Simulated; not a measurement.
# CoCl2 (element-swapped structure): how the settings move a single-point run

Question: which choices in the input matter for CoCl2 (element-swapped structure)?

Method: reference: DFT PBE, plane waves, PAW, scalar-relativistic, collinear spin.

## 1. The structure to begin with

Symmetry: P4_2/mnm, No. 136, tetragonal system. Conventional cell: a = 5.605 Å, b = 5.605 Å, c = 3.684 Å, α = 90.00°, β = 90.00°, γ = 90.00°. Around Co (site symmetry mmm) lie 6 Cl at 2.41 Å. Around Cl (site symmetry m2m) lie 3 Co at 2.41 Å.

Coordinates:

```
Co Cl
1.0
     5.60500    0.00000    0.00000
     0.00000    5.60500    0.00000
     0.00000    0.00000    3.68446
Co Cl
2 4
Direct
  0.00000 0.00000 0.00000
  0.50000 0.50000 0.50000
  0.30400 0.30400 0.00000
  0.69600 0.69600 0.00000
  0.80400 0.19600 0.50000
  0.19600 0.80400 0.50000
```

## 2. Baseline

The input, input.yaml:

```yaml
crystal:
  lattice:
    - [5.60500475, 0.0, 0.0]
    - [0.0, 5.60500475, 0.0]
    - [0.0, 0.0, 3.68445927]
  atoms:
    - { symbol: Co, position: [0.0, 0.0, 0.0], spin: 2.4 }
    - { symbol: Co, position: [0.5, 0.5, 0.5], spin: -2.4 }
    - { symbol: Cl, position: [0.304, 0.304, 0.0] }
    - { symbol: Cl, position: [0.696, 0.696, 0.0] }
    - { symbol: Cl, position: [0.804, 0.196, 0.5] }
    - { symbol: Cl, position: [0.196, 0.804, 0.5] }
kpoints:
  mp_grid: { grid: [3, 3, 5], shift: [0, 0, 0] }
magnetization:
  spin_polarized: true
scf:
  occupations: { method: gaussian, width: 0.0197 }
hamiltonian:
  pseudopotentials: { kind: paw }
  xc: pbe
basis:
  ecutwfc: 420
output:
  forces: true
  stress: true
  eigenvalues: true
```

Started as:

```sh
$ dft run input.yaml --threads 1 --pin off --max-ram 2560MiB --backend cpu --events-out ev --progress --plain --runs-dir out
```

The program printed, shortened:

```text
Warning: RAYON_NUM_THREADS=1 ignored (pool sized by the plan → 1); use --threads N
[...]
Pseudopotentials: kind: paw
Pseudopotential: Co, paw, valence charge 17, recommended cutoff 420 eV (normal), Co.paw
Pseudopotential: Cl, paw, valence charge 7, recommended cutoff 420 eV (normal), Cl.paw
Functional definition: PBE
[...]
Crystal: 6 atoms, lattice volume = 115.751 Å³
Basis set: ecut = 420 eV, 2281 PW (Γ), exchange–correlation on 80×80×50 points (8 copies of the dense FFT grid, shifted against one another)
Bands: 41, of which v1, the nominal top of the filled ones, is band 31 counted from 1 (30 counted from 0)
Symmetry: 8 space group operations
Space group: Cmmm (ITA 65), of the structure as read, at distance tolerance 4.9e-5 Å
Magnetic group: BNS 136.498 (UNI 1158), of the structure as read, at distance tolerance 4.9e-5 Å
k-points: 12 of 45
[...]
Starting moments: Σ|m| = 4.8 μB on 2 of 6 sites
Starting magnetic order: altermagnet, d-wave, planar spin-momentum locking; spin-degenerate planes through Γ normal to [0 1 0], [1 0 0] of the run's lattice
[...]
SCF iter   1: F=—  HF=-14573.434108 eV  |F-HF|=—  |Δ(HF+E_count)|=         —  Δρ=1.34e-1 (↑1.34e-1 ↓1.34e-1)  dr2=5.78e1  dr2_m=4.38e0  M=0.003 μB ∫|m|=2.537 μB  β_m=0.30  ethr=3.10e-3  ⟨swp⟩=6.8  Hψ=4007  notcnv=0
[...]
spin=Collinear: Kerker preconditioning applied to the charge; magnetization (m = ρ↑ − ρ↓) channel mixes plain (no charge-response kernel on spin).
[...]
spin=Collinear: Resta preconditioning applied to the charge; magnetization (m = ρ↑ − ρ↓) channel mixes plain (no charge-response kernel on spin).
an SCF along what the orbitals of the run's state read of its open shells (or to have them read: on a GPU, or by another smearing), with 4 of the crystal's symmetry operations given up (15 k-points in place of 12), reached no lower state that the run goes on to. This is no proof of a minimum
SCF converged after 15 iterations
Magnetization: 0.0000 μB (31.0000 up, 31.0000 down)
Absolute magnetization: 5.2646 μB (∫|ρ↑−ρ↓|, with the PAW one-centre terms)
Spin contamination: 2.7977 ħ² per cell (⟨S²⟩ above its minimum at these occupations)
Per-site moments (μB) at R_I (Å): [(2.376694434460914, 0.9940048863207984), (-2.376682161654562, 0.9940048863207986), (-0.034693974791525174, 0.9940048863207984), (-0.03469397479152493, 0.9940048863207986), (0.03468840530145102, 0.9940048863207986), (0.03468840530145102, 0.9940048863207986)]
Free energy (F): -14573.437998 eV
[...]
E sigma→0 (E₀):  -14573.437998 eV
Fermi energy:    6.616623 eV
[...]
--- Forces (eV/Å), atoms counted from 1 ---
  atom   1  Co    -0.00000000    -0.00000000     0.00000000
  atom   2  Co     0.00000000     0.00000000     0.00000000
  atom   3  Cl    -0.03951613    -0.03951613     0.00000000
  atom   4  Cl     0.03951613     0.03951613     0.00000000
  atom   5  Cl    -0.03950347     0.03950347     0.00000000
  atom   6  Cl     0.03950347    -0.03950347     0.00000000
[...]
--- Stress (GPa, compression-positive) ---
        2.083193       0.000052       0.000000
        0.000052       2.083193       0.000000
        0.000000       0.000000       1.246143
  P = ⅓ Tr σ = 1.8042 GPa (18.042 kbar)
--- Band table (eV; the first three rows and the last of 24) ---
[...]
```

Wall time 20 s (1 thread of Arm Neoverse V1, shared host); peak memory 0.52 GiB.

## 3. Variant: occupations.width 0.05, mixing.algorithm broyden, mixing.beta 0.05, mixing.ndim 16

Changes to input.yaml since step 2:

```diff
@@ -17,3 +17,4 @@
 scf:
-  occupations: { method: gaussian, width: 0.0197 }
+  occupations: { method: gaussian, width: 0.05 }
+  mixing: { algorithm: broyden, beta: 0.05, ndim: 16 }
 hamiltonian:
```

Started as:

```sh
$ dft run input.yaml --threads 1 --pin off --max-ram 2560MiB --backend cpu --events-out ev --progress --plain --runs-dir out
```

The program printed, shortened:

```text
Warning: RAYON_NUM_THREADS=1 ignored (pool sized by the plan → 1); use --threads N
[...]
Pseudopotentials: kind: paw
Pseudopotential: Co, paw, valence charge 17, recommended cutoff 420 eV (normal), Co.paw
Pseudopotential: Cl, paw, valence charge 7, recommended cutoff 420 eV (normal), Cl.paw
Functional definition: PBE
[...]
Crystal: 6 atoms, lattice volume = 115.751 Å³
Basis set: ecut = 420 eV, 2281 PW (Γ), exchange–correlation on 80×80×50 points (8 copies of the dense FFT grid, shifted against one another)
Bands: 41, of which v1, the nominal top of the filled ones, is band 31 counted from 1 (30 counted from 0)
Symmetry: 8 space group operations
Space group: Cmmm (ITA 65), of the structure as read, at distance tolerance 4.9e-5 Å
Magnetic group: BNS 136.498 (UNI 1158), of the structure as read, at distance tolerance 4.9e-5 Å
k-points: 12 of 45
[...]
Starting moments: Σ|m| = 4.8 μB on 2 of 6 sites
[...]
Free energy (F): -14573.438007 eV
[...]
E sigma→0 (E₀):  -14573.437955 eV
Entropy (-TS):   -0.000105 eV (-0.018 meV/atom)
Fermi energy:    6.611747 eV
[...]
--- Forces (eV/Å), atoms counted from 1 ---
  atom   1  Co    -0.00000000    -0.00000000     0.00000000
  atom   2  Co     0.00000000     0.00000000     0.00000000
  atom   3  Cl    -0.03948008    -0.03948008     0.00000000
  atom   4  Cl     0.03948008     0.03948008     0.00000000
  atom   5  Cl    -0.03946866     0.03946866     0.00000000
  atom   6  Cl     0.03946866    -0.03946866     0.00000000
[...]
--- Stress (GPa, compression-positive) ---
        2.081752       0.000040       0.000000
        0.000040       2.081752       0.000000
        0.000000       0.000000       1.243659
  P = ⅓ Tr σ = 1.8024 GPa (18.024 kbar)
--- Band table (eV; the first three rows and the last of 24) ---
[...]
```

It took 27 s on 1 thread of Arm Neoverse V1, shared host; peak memory 0.52 GiB.

Changing the smearing and mixing leaves the energy as it was (0.0 meV/atom). Cost: 29 SCF cycles against 15.

## 4. Changed: ecutwfc 200 eV

Changes to input.yaml since step 2:

```diff
@@ -22,3 +22,3 @@
 basis:
-  ecutwfc: 420
+  ecutwfc: "200 eV"
 output:
```

Started as:

```sh
$ dft run input.yaml --threads 1 --pin off --max-ram 2560MiB --backend cpu --events-out ev --progress --plain --runs-dir out
```

The program printed:

```text
Warning: basis.ecutwfc = 200 eV is below the records' recommended 420 eV, and the density's cutoff is lower with it unless basis.ecutrho_ratio is high enough to keep the records' density cutoff: compare with a run at a higher cutoff
Warning: RAYON_NUM_THREADS=1 ignored (pool sized by the plan → 1); use --threads N
Engine: dft, aarch64-unknown-linux-gnu
Pseudopotentials: kind: paw
Pseudopotential: Co, paw, valence charge 17, recommended cutoff 420 eV (normal), Co.paw
Pseudopotential: Cl, paw, valence charge 7, recommended cutoff 420 eV (normal), Cl.paw
Functional definition: PBE
  parameter kappa = 0.804
  parameter beta = 0.06672455060314922
  exchange = pbe_x(kappa = kappa, mu = beta*pi^2/3)
  correlation = pbe_c(beta = beta)
Crystal: 6 atoms, lattice volume = 115.751 Å³
Basis set: ecut = 200 eV, 745 PW (Γ), exchange–correlation on 54×54×36 points (8 copies of the dense FFT grid, shifted against one another)
Bands: 41, of which v1, the nominal top of the filled ones, is band 31 counted from 1 (30 counted from 0)
Symmetry: 8 space group operations
Space group: Cmmm (ITA 65), of the structure as read, at distance tolerance 4.9e-5 Å
Magnetic group: BNS 136.498 (UNI 1158), of the structure as read, at distance tolerance 4.9e-5 Å
k-points: 12 of 45
Non-local potential: Co, projectors of the file, l = 0: 3, l = 1: 2, l = 2: 3, l = 3: 1
Non-local potential: Cl, projectors of the file, l = 0: 2, l = 1: 2, l = 2: 2
PAW form: soft (Blöchl's): semilocal exchange-correlation on the pseudo side does not see the compensation charge
PAW one-centre angular grid: Co, 590 points (default); XC on 64 Gauss nodes
PAW one-centre angular grid: Cl, 110 points (default); XC on 64 Gauss nodes
Initial density: superposition of atomic densities (chi_scale 0.1, normalization cell, long waves kept (reshape's long-wave potential 0.01 eV rms))
Starting moments: Σ|m| = 4.8 μB on 2 of 6 sites
Starting magnetic order: altermagnet, d-wave, planar spin-momentum locking; spin-degenerate planes through Γ normal to [0 1 0], [1 0 0] of the run's lattice
Initial wavefunctions: pseudopotential atomic-orbital guess
Functional: x = pbe(κ = 0.804, μ = 0.2195149727645171), c = pbe(β = 0.06672455060314922)
SCF iter   1: F=—  HF=-14529.921918 eV  |F-HF|=—  |Δ(HF+E_count)|=         —  Δρ=5.74e-2 (↑5.74e-2 ↓5.74e-2)  dr2=1.36e1  dr2_m=9.86e-1  M=0.001 μB ∫|m|=3.953 μB  β_m=0.30  ethr=3.10e-3  ⟨swp⟩=6.1  Hψ=3704  notcnv=0  defer=1
Mixer restart at iter 1: flushing history
preconditioner: auto → Resta (q_TF=auto, 2.459 Å⁻¹)  ε∞=6.5  [insulator: Δε(μ)=0.063 eV  Ē_g=9.980 eV  σ=0.020 eV  W_gap=0.78  n_scr=30 (ndim 8)  ℏωp=23.4 eV  f_vac=0.039  D(μ)=9.24/eV (n_scr^D=112)  ε∞_Penn≈6.5]
spin=Collinear: Resta preconditioning applied to the charge; magnetization (m = ρ↑ − ρ↓) channel mixes plain (no charge-response kernel on spin).
SCF iter   2: F=—  HF=-14530.162295 eV  |F-HF|=—  |Δ(HF+E_count)|=   2.40e-1  Δρ=4.75e-2 (↑4.75e-2 ↓4.75e-2)  dr2=1.03e1  dr2_m=7.31e-1  M=-0.000 μB ∫|m|=3.797 μB  β_m=0.65  ethr=3.10e-3  ⟨swp⟩=3.0  Hψ=2028  notcnv=0  defer=100
SCF iter   3: F=—  HF=-14528.491429 eV  |F-HF|=—  |Δ(HF+E_count)|=    1.67e0  Δρ=6.04e-2 (↑6.04e-2 ↓6.04e-2)  dr2=7.30e0  dr2_m=1.22e0  M=-0.000 μB ∫|m|=4.772 μB  β_m=0.49  ethr=3.10e-3  ⟨swp⟩=3.2  Hψ=1909  notcnv=0  defer=100
SCF iter   4: F=—  HF=-14529.035096 eV  |F-HF|=—  |Δ(HF+E_count)|=   5.44e-1  Δρ=2.37e-2 (↑2.37e-2 ↓2.37e-2)  dr2=6.19e-1  dr2_m=3.28e-1  M=-0.000 μB ∫|m|=4.539 μB  β_m=0.74  ethr=3.10e-3  ⟨swp⟩=2.6  Hψ=1838  notcnv=0  defer=96
SCF iter   5: F=—  HF=-14529.318003 eV  |F-HF|=—  |Δ(HF+E_count)|=   2.83e-1  Δρ=4.05e-3 (↑4.02e-3 ↓4.05e-3)  dr2=2.00e-2  dr2_m=7.77e-3  M=0.001 μB ∫|m|=4.681 μB  β_m=0.79  ethr=9.99e-4  ⟨swp⟩=2.2  Hψ=1766  notcnv=0  defer=96
SCF iter   6: F=—  HF=-14529.323824 eV  |F-HF|=—  |Δ(HF+E_count)|=   5.82e-3  Δρ=8.70e-4 (↑8.60e-4 ↓8.70e-4)  dr2=1.24e-3  dr2_m=3.01e-4  M=0.000 μB ∫|m|=4.708 μB  β_m=0.90  ethr=3.22e-5  ⟨swp⟩=2.1  Hψ=1657  notcnv=0  defer=96
SCF iter   7: F=—  HF=-14529.325669 eV  |F-HF|=—  |Δ(HF+E_count)|=   1.84e-3  Δρ=7.95e-4 (↑7.95e-4 ↓7.68e-4)  dr2=5.07e-4  dr2_m=3.23e-4  M=0.001 μB ∫|m|=4.706 μB  β_m=0.95  ethr=2.00e-6  ⟨swp⟩=2.0  Hψ=1742  notcnv=0  defer=96
SCF iter   8: F=—  HF=-14529.326919 eV  |F-HF|=—  |Δ(HF+E_count)|=         —  Δρ=1.07e-3 (↑1.07e-3 ↓9.43e-4)  dr2=9.62e-4  dr2_m=4.77e-4  M=-0.004 μB ∫|m|=4.716 μB  β_m=0.95  ethr=8.18e-7  ⟨swp⟩=2.0  Hψ=1815  notcnv=0  defer=96
Mixer restart at iter 8: flushing history
SCF iter   9: F=—  HF=-14529.327666 eV  |F-HF|=—  |Δ(HF+E_count)|=   7.47e-4  Δρ=1.25e-3 (↑1.25e-3 ↓1.01e-3)  dr2=1.45e-3  dr2_m=5.44e-4  M=0.007 μB ∫|m|=4.713 μB  β_m=0.91  ethr=8.18e-7  ⟨swp⟩=2.0  Hψ=1788  notcnv=0  defer=96
SCF iter  10: F=—  HF=-14529.328381 eV  |F-HF|=—  |Δ(HF+E_count)|=   7.16e-4  Δρ=1.51e-3 (↑1.51e-3 ↓1.14e-3)  dr2=2.55e-3  dr2_m=7.00e-4  M=-0.011 μB ∫|m|=4.724 μB  β_m=0.39  ethr=8.18e-7  ⟨swp⟩=2.0  Hψ=1837  notcnv=0  defer=96
SCF iter  11: F=—  HF=-14529.329124 eV  |F-HF|=—  |Δ(HF+E_count)|=         —  Δρ=9.60e-4 (↑9.38e-4 ↓9.60e-4)  dr2=4.26e-4  dr2_m=4.76e-4  M=-0.000 μB ∫|m|=4.729 μB  β_m=0.96  ethr=8.18e-7  ⟨swp⟩=2.0  Hψ=1796  notcnv=0  defer=96
Mixer restart at iter 11: flushing history
SCF iter  12: F=—  HF=-14529.329912 eV  |F-HF|=—  |Δ(HF+E_count)|=   7.88e-4  Δρ=9.58e-4 (↑9.30e-4 ↓9.58e-4)  dr2=3.99e-4  dr2_m=4.65e-4  M=-0.002 μB ∫|m|=4.735 μB  β_m=0.98  ethr=6.87e-7  ⟨swp⟩=2.0  Hψ=1687  notcnv=0  defer=96
SCF iter  13: F=—  HF=-14529.330655 eV  |F-HF|=—  |Δ(HF+E_count)|=   7.43e-4  Δρ=1.04e-3 (↑9.66e-4 ↓1.04e-3)  dr2=5.28e-4  dr2_m=5.41e-4  M=0.001 μB ∫|m|=4.747 μB  β_m=0.19  ethr=6.44e-7  ⟨swp⟩=2.0  Hψ=1629  notcnv=0  defer=98
SCF iter  14: F=—  HF=-14529.331125 eV  |F-HF|=—  |Δ(HF+E_count)|=   4.70e-4  Δρ=9.48e-4 (↑9.48e-4 ↓9.40e-4)  dr2=3.55e-4  dr2_m=4.85e-4  M=-0.001 μB ∫|m|=4.750 μB  β_m=0.16  ethr=6.44e-7  ⟨swp⟩=2.1  Hψ=1210  notcnv=0  defer=99
SCF iter  15: F=—  HF=-14529.332188 eV  |F-HF|=—  |Δ(HF+E_count)|=   1.06e-3  Δρ=8.83e-4 (↑8.83e-4 ↓8.11e-4)  dr2=3.33e-4  dr2_m=3.79e-4  M=-0.001 μB ∫|m|=4.763 μB  β_m=0.03  ethr=5.73e-7  ⟨swp⟩=2.0  Hψ=1718  notcnv=0  defer=102
SCF iter  16: F=—  HF=-14529.332877 eV  |F-HF|=—  |Δ(HF+E_count)|=   6.88e-4  Δρ=6.88e-4 (↑6.88e-4 ↓6.79e-4)  dr2=2.49e-4  dr2_m=2.32e-4  M=0.001 μB ∫|m|=4.774 μB  β_m=0.05  ethr=5.37e-7  ⟨swp⟩=2.0  Hψ=1701  notcnv=0  defer=102
SCF iter  17: F=—  HF=-14529.330982 eV  |F-HF|=—  |Δ(HF+E_count)|=   1.89e-3  Δρ=1.87e-3 (↑1.87e-3 ↓1.80e-3)  dr2=1.23e-3  dr2_m=2.00e-3  M=0.001 μB ∫|m|=4.815 μB  β_m=0.05  ethr=4.01e-7  ⟨swp⟩=2.0  Hψ=1856  notcnv=0  defer=104  recentre
SCF iter  18: F=—  HF=-14529.332274 eV  |F-HF|=—  |Δ(HF+E_count)|=   1.29e-3  Δρ=1.23e-3 (↑1.23e-3 ↓1.20e-3)  dr2=5.10e-4  dr2_m=8.96e-4  M=0.001 μB ∫|m|=4.803 μB  β_m=0.16  ethr=4.01e-7  ⟨swp⟩=2.0  Hψ=1702  notcnv=0  defer=104
SCF iter  19: F=—  HF=-14529.333231 eV  |F-HF|=—  |Δ(HF+E_count)|=   9.57e-4  Δρ=2.68e-4 (↑2.68e-4 ↓2.03e-4)  dr2=4.46e-5  dr2_m=2.65e-5  M=0.001 μB ∫|m|=4.782 μB  β_m=0.49  ethr=4.01e-7  ⟨swp⟩=2.0  Hψ=1726  notcnv=0  defer=104
SCF iter  20: F=—  HF=-14529.332233 eV  |F-HF|=—  |Δ(HF+E_count)|=   9.98e-4  Δρ=7.77e-4 (↑7.77e-4 ↓7.51e-4)  dr2=2.13e-4  dr2_m=3.43e-4  M=0.001 μB ∫|m|=4.796 μB  β_m=0.49  ethr=7.20e-8  ⟨swp⟩=2.0  Hψ=1776  notcnv=0  defer=104
SCF iter  21: F=—  HF=-14529.332582 eV  |F-HF|=—  |Δ(HF+E_count)|=   3.49e-4  Δρ=2.89e-4 (↑2.89e-4 ↓2.55e-4)  dr2=3.11e-5  dr2_m=4.16e-5  M=0.001 μB ∫|m|=4.788 μB  β_m=0.75  ethr=7.20e-8  ⟨swp⟩=2.0  Hψ=1766  notcnv=0  defer=104
SCF iter  22: F=—  HF=-14529.332627 eV  |F-HF|=—  |Δ(HF+E_count)|=   4.56e-5  Δρ=4.94e-5 (↑4.63e-5 ↓4.94e-5)  dr2=1.25e-6  dr2_m=1.71e-6  M=0.000 μB ∫|m|=4.785 μB  β_m=0.77  ethr=5.01e-8  ⟨swp⟩=2.0  Hψ=1721  notcnv=0  defer=104
SCF iter  23: F=—  HF=-14529.332624 eV  |F-HF|=—  |Δ(HF+E_count)|=   3.63e-6  Δρ=8.02e-5 (↑8.02e-5 ↓7.59e-5)  dr2=2.28e-6  dr2_m=3.54e-6  M=0.000 μB ∫|m|=4.786 μB  β_m=0.77  ethr=2.01e-9  ⟨swp⟩=2.0  Hψ=1710  notcnv=0  defer=104
SCF iter  24: F=—  HF=-14529.332628 eV  |F-HF|=—  |Δ(HF+E_count)|=   4.13e-6  Δρ=8.21e-6 (↑7.95e-6 ↓8.21e-6)  dr2=2.58e-8  dr2_m=4.21e-8  M=0.000 μB ∫|m|=4.785 μB  β_m=0.88  ethr=2.01e-9  ⟨swp⟩=2.0  Hψ=1726  notcnv=0  defer=104
SCF iter  25: F=-14529.332628 eV  HF=-14529.332628 eV  |F-HF|=1.60e-9  |Δ(HF+E_count)|=   3.27e-8  Δρ=2.40e-6 (↑2.09e-6 ↓2.40e-6)  dr2=4.84e-9  dr2_m=3.45e-9  M=0.000 μB ∫|m|=4.784 μB  ethr=4.17e-11  ⟨swp⟩=7.8  Hψ=4060  notcnv=0
SCF 1 converged in 25 iterations: F = -14529.332628 eV  dr2 = 4.84e-9
SCF converged after 25 iterations
Magnetization: 0.0000 μB (31.0000 up, 31.0000 down)
Absolute magnetization: 4.7872 μB (∫|ρ↑−ρ↓|, with the PAW one-centre terms)
Spin contamination: 2.4187 ħ² per cell (⟨S²⟩ above its minimum at these occupations)
Per-site moments (μB) at R_I (Å): [(2.075016809462942, 0.9940048863207984), (-2.075006610085317, 0.9940048863207986), (-0.05827242836850015, 0.9940048863207984), (-0.0582724283685002, 0.9940048863207986), (0.05827567092321629, 0.9940048863207986), (0.058275670923216345, 0.9940048863207986)]
Free energy (F): -14529.332628 eV
Harris-Foulkes:  -14529.332628 eV  (|F-HF|=1.60e-9)
Internal energy: -14529.331974 eV  (E = F + TS)
E sigma→0 (E₀):  -14529.332301 eV
Entropy (-TS):   -0.000654 eV (-0.109 meV/atom)
Fermi energy:    5.583764 eV
--- Per-component energies (eV) ---
  E_band       = -967.382156
  E_kinetic    = 1590.982991
  E_local      = -9667.993103  (includes V_loc(G=0)·N_el)
  E_nonlocal   = 1144.412881
  E_hartree    = 4029.118033
  E_xc         = -739.123516
  E_vxc        = -888.807095  (∫ρ·V_xc dr)
  E_paw        = -5779.276167  (= ΣΔE_a)
  E_vpaw       = -1204.228308  (= ΣTr[D̂ρ^β])
  E_aug_tail   = 0.007948  (compensation charges beyond the density's cutoff)
  E_ewald      = -5107.461040
  E_smearing   = -0.000654  (= −TS)
  E_closure    = -0.000000  (closes the sum)
  Σ components = -14529.332628   (vs F -14529.332628, Δ=0.00e0)
--- Forces (eV/Å), atoms counted from 1 ---
  atom   1  Co    -0.00000000    -0.00000000     0.00000000
  atom   2  Co     0.00000000     0.00000000     0.00000000
  atom   3  Cl    -0.02100795    -0.02100795     0.00000000
  atom   4  Cl     0.02100795     0.02100795     0.00000000
  atom   5  Cl    -0.02100911     0.02100911     0.00000000
  atom   6  Cl     0.02100911    -0.02100911     0.00000000
  max |Σ_I F_I| component: 6.94e-18 eV/Å
--- Stress (GPa, compression-positive) ---
        1.515728       0.000005       0.000000
        0.000005       1.515728       0.000000
        0.000000       0.000000      -1.890723
  P = ⅓ Tr σ = 0.3802 GPa (3.802 kbar)
--- Band table (eV; the first three rows and the last of 24) ---
  k-point 0 ↑: bands = ["-91.2557", "-88.9594", "-55.9845", "-55.9004", "-55.4113", "-53.5553", "-53.5545", "-53.3146", "-9.8755", "-8.7893", "-8.7136", "-8.6418", "-0.1658", "1.2412", "1.5985", "1.6716", "2.2524", "2.2746", "2.5022", "2.5900", "3.1538", "3.4849", "3.8121", "4.1207", "4.2850", "4.6428", "4.6551", "4.6830", "4.9412", "5.3559", "5.4249", "5.8791", "6.5854", "7.0837", "10.6277", "12.2325", "12.3719", "12.4515", "13.3975", "13.9241", "16.5242"]
  k-point 1 ↑: bands = ["-91.3136", "-89.0048", "-56.0496", "-55.8382", "-55.4795", "-53.6154", "-53.4984", "-53.3776", "-9.7011", "-8.7513", "-8.6765", "-8.6714", "0.0730", "1.3159", "1.5740", "1.7840", "1.9685", "2.0524", "2.6432", "2.7230", "2.9216", "3.1263", "3.7193", "3.7415", "3.8682", "4.0724", "4.5005", "4.6492", "5.0651", "5.1546", "5.4354", "5.6703", "6.4691", "6.8232", "11.5743", "12.9329", "13.2518", "13.6435", "13.7240", "15.0166", "15.9615"]
  k-point 2 ↑: bands = ["-91.3995", "-89.1024", "-56.0598", "-55.9636", "-55.4828", "-53.6338", "-53.6122", "-53.3899", "-9.2822", "-8.8664", "-8.6912", "-8.6035", "0.6348", "1.1543", "1.4610", "1.6709", "1.7215", "1.7811", "2.4662", "2.5036", "2.8474", "2.9642", "3.3413", "3.3768", "3.6710", "4.1682", "4.2038", "4.3105", "4.6403", "4.9922", "5.1023", "5.7457", "6.3352", "6.5936", "12.1609", "13.2476", "14.3785", "15.4100", "15.4983", "15.5380", "15.6901"]
  k-point 11 ↓: bands = ["-91.3059", "-89.0112", "-55.9983", "-55.9373", "-55.4062", "-53.6106", "-53.5546", "-53.3126", "-9.0997", "-8.9402", "-8.7373", "-8.6615", "0.4613", "0.6411", "1.2999", "1.3254", "1.7002", "2.1939", "2.2066", "2.5743", "3.0744", "3.2024", "3.5835", "3.7946", "4.0516", "4.2386", "4.2908", "4.8140", "4.8903", "5.1256", "5.2735", "5.6046", "6.5420", "6.7757", "11.9894", "12.1372", "13.8419", "13.9950", "14.8491", "14.8989", "15.7132"]
```

Run time: 9.4 s. Hardware: 1 thread of Arm Neoverse V1, shared host; peak memory 0.32 GiB.

Changing the cutoff moves the energy by +7.35 eV/atom, and the pressure goes from 1.8 to 0.4 GPa, the absolute moment goes from 5.26 to 4.79 μB and the largest force goes from 0.06 to 0.03 eV/Å. The lower cutoff gives the higher energy: the smaller basis describes the state less well. The log warns that the cutoff is under what these potentials recommend, so the shift is basis error. Cost: 25 SCF cycles against 15, 9.4 s against 20 s. The variant is not converged in its settings.

(Part 1 of 2 ends here.)
